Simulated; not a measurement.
Method: DFT PBE, scalar-relativistic, plane waves, PAW. The final run on the 8-atom cell used 420 eV, a Γ-centred 8×8×4 mesh, 0.02 eV smearing and no spin polarisation.

Energies over the elements count from the elements' standard structures at the same level (N₂ as a molecule), with no fitted energy shifts.

Question: Suggest a trial structure for a tetragonal semiconductor made of Al, N and Sc, with a gap near 2.6 eV, a formation energy near −1.35 eV/atom and a density near 3.26 g/cm³, in a cell of 8 atoms.

Answer: ScAl3N4, space group P-4m2 (No. 115). Sc is surrounded by 4 N at 2.07 Å; Al on a site of symmetry -4m2 is surrounded by 4 N at 1.92 Å; Al on a site of symmetry 2mm is surrounded by 4 N at 1.92–1.93 Å; N on its first site is surrounded by 4 Al at 1.92 Å; 1 more site not described.

```xyz
8
Lattice="3.1936 0.0000 0.0000 0.0000 3.1936 0.0000 0.0000 0.0000 9.0883" Properties=species:S:1:pos:R:3 pbc="T T T"
Sc    0.0000    0.0000    4.5442
Al    0.0000    0.0000    0.0000
Al    1.5968    1.5968    2.1418
Al    1.5968    1.5968    6.9466
N     1.5968    0.0000    1.0675
N     0.0000    1.5968    3.2202
N     1.5968    0.0000    5.8681
N     0.0000    1.5968    8.0209
```

- Volume per atom: 11.59 Å³
- Density: 3.26 g/cm³
- Energy over the elements: −1.347 eV/atom
- Gap on the 8×8×4 mesh of the 8-atom cell: 2.62 eV

It was reached by relaxing an invented guess, and it needn't be the stable form of this composition. Other answers may fit too; this one was computed.

Kohn–Sham gaps at this level usually fall short of measured ones. A structure relaxed within its symmetry needn't be a true minimum.

Wall times with 8 atoms in the input, where recorded: PBE single point, 2.6 s; PBE cell relaxation (2 runs), 17 to 20 s each. They ran on one thread of Intel Xeon 6975P-C (Granite Rapids). Launch command: `dft run input.yaml --threads 1 --pin off --max-ram 2560MiB --backend cpu --events-out ev --progress --plain --runs-dir out`. This isn't a like-for-like benchmark. The hosts were shared, and the program was a development build.
